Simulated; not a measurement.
A single-point calculation of GeSe2 (CdI2 type) with the program, at the level r2SCAN. The cell was relaxed with r2SCAN+rVV10 and then strained (biaxial +4.01 % in x and y, z held), with the atoms relaxed again with r2SCAN+rVV10; k points keep the names of the unstrained zone.

Input file:
```yaml
crystal:
  lattice:
    - [3.7426112577, 0.0, 0.0]
    - [-1.8713056288, 3.2411964256, 0.0]
    - [0.0, 0.0, 6.1461566117]
  atoms:
    - { symbol: Ge, position: [0.0, 0.0, 0.0] }
    - { symbol: Se, position: [0.3333333333, 0.6666666667, 0.237735968] }
    - { symbol: Se, position: [0.6666666667, 0.3333333333, 0.762264032] }
kpoints:
  mp_grid: { grid: [12, 12, 4] }
  band_path:
    path:
      - [0.0, 0.0, 0.0]
      - [0.5, 0.0, 0.0]
      - [0.3333333333, 0.3333333333, 0.0]
      - [0.0, 0.0, 0.5]
      - [0.5, 0.0, 0.5]
      - [0.3333333333, 0.3333333333, 0.5]
      - [0.15, 0.0, 0.0]
      - [0.5, 0.0, 0.35]
    npoints: 1
hamiltonian:
  xc: r2scan
scf:
  occupations: { method: fermi_dirac, width: 0.02 }
  n_extra_bands: 4
output:
  forces: true
  stress: true
  eigenvalues: true
```

Run as `dft run input.yaml --threads 4 --pin off --max-ram 3686MiB --backend cpu --events-out ev --progress --plain --runs-dir out`.

Question: What does the program print?

Answer: The output, standing remarks left out:
```
scf.n_extra_bands = 4 over 23 filled bands (N_el = 46.0): the run solves 27 bands
Pseudopotential: Ge, paw, valence charge 14, recommended cutoff 500 eV (meta_gga)
Pseudopotential: Se, paw, valence charge 16, recommended cutoff 500 eV (meta_gga)
Functional definition: r2SCAN
Crystal: 3 atoms, lattice volume = 74.556 Å³
Basis set: ecut = 500 eV, 1883 PW (Γ)
Symmetry: 12 space group operations
Space group: P-3m1 (ITA 164)
k-points: 69 of 576
preconditioner: auto → Resta (q_TF=auto, 2.517 Å⁻¹)  ε∞=4.0  [insulator: Δε(μ)=0.254 eV  σ=0.020 eV  ℏωp=17.2 eV]
NSCF: frozen V_eff on 8 k-points
SCF converged after 7 iterations
Free energy (F): -15259.540226 eV
Internal energy: -15259.540182 eV  (E = F + TS)
E sigma→0 (E₀):  -15259.540204 eV
Entropy (-TS):   -0.000044 eV (-0.015 meV/atom)
Fermi energy:    6.966986 eV
--- Forces (eV/Å), atoms counted from 1 ---
  atom   1  Ge      0.00000      0.00000      0.00000
  atom   2  Se      0.00000      0.00000    -0.03562
  atom   3  Se      0.00000      0.00000      0.03562
--- Stress (GPa, compression-positive) ---
       -4.851154       0.000000       0.000000
        0.000000      -4.851154       0.000000
        0.000000       0.000000      -0.062315
  P = ⅓ Tr σ = -3.2549 GPa (-32.549 kbar)
--- Band table (eV; the first three rows and the last of 69) ---
  k-point 0: bands = […, 0.1743, 5.9673, 5.9673, 6.3661, 6.3661, 6.8081, 7.4087, 10.0595, 11.1167, 11.1167]
  k-point 1: bands = […, 0.5400, 5.6694, 5.9372, 5.9372, 6.4247, 6.4247, 8.1916, 10.0050, 10.9974, 10.9974]
  k-point 2: bands = […, 0.9729, 4.8896, 5.9129, 5.9129, 6.4782, 6.4782, 8.5579, 9.9446, 10.8827, 10.8827]
  k-point 68: bands = […, -1.8835, 2.3880, 2.3880, 2.8663, 6.3986, 6.3986, 8.8391, 11.9073, 11.9073, 12.8428]
```
Iteration counts and the last digits belong to this one run.

The rows of the band table are 0: (0, 0, 0) = Γ, 1: (0, 0, 1/4), 2: (0, 0, -1/2) = A, 68: (1/3, 1/3, -1/2) = H.

The file bands.tsv (bands near the Fermi energy, numbered from 0, rounded):
```tsv
# k_distance	band_18	band_19	band_20	band_21	band_22	band_23	band_24	band_25	band_26
# fermi_ev = 6.966986
# [0, 0, 0] at k_distance = 0.000000
# [0.5, 0, 0] at k_distance = 0.969269
# [0.3333333333, 0.3333333333, 0] at k_distance = 1.528877
# [0, 0, 0.5] at k_distance = 2.759290
# [0.5, 0, 0.5] at k_distance = 3.728560
# [0.3333333333, 0.3333333333, 0.5] at k_distance = 4.288168
# [0.15, 0, 0] at k_distance = 5.305409
# [0.5, 0, 0.35] at k_distance = 6.072462
# levels_relative_to = fermi_ev
0.000	-1.000	-1.000	-0.601	-0.601	-0.159	0.442	3.093	4.150	4.150
0.969	-4.944	-3.106	-3.088	-1.340	-0.523	0.403	3.925	5.334	5.965
1.529	-4.159	-4.159	-3.816	-1.578	-1.578	0.953	6.574	6.574	6.856
2.759	-2.077	-1.054	-1.054	-0.489	-0.489	1.591	2.978	3.916	3.916
3.729	-5.307	-2.990	-2.282	-1.056	-0.830	0.186	4.566	4.927	6.032
4.288	-4.579	-4.579	-4.101	-0.568	-0.568	1.872	4.940	4.940	5.876
5.305	-2.930	-1.794	-1.647	-0.272	-0.175	1.698	3.594	4.552	4.601
6.072	-5.240	-3.016	-2.509	-0.934	-0.767	0.078	4.414	5.266	5.877
```
In order the rows are Γ, M, K, A, L, H, Γ–M (0.30), (1/2, 0, 0.350).

With r2SCAN the valence top lies at Γ–K (0.25 of the way from Γ) and the conduction bottom at k = (1/2, 0, 0.350), 0.18 eV higher; the smallest vertical gap, at Γ, is 0.60 eV. Edges are sought over the mesh and the listed points. With the atoms held, the mean pressure is -3.25 GPa (compression positive). The largest force is 0.04 eV/Å.

These are computed values for a spin-unpolarised cell that may be hypothetical; none is a measurement.

The runs are scalar-relativistic, without spin-orbit coupling.

Run time: the r2SCAN single point behind this (3 atoms in its input) took 6.5 s on 4 threads (processor not recorded). The program was a development build.
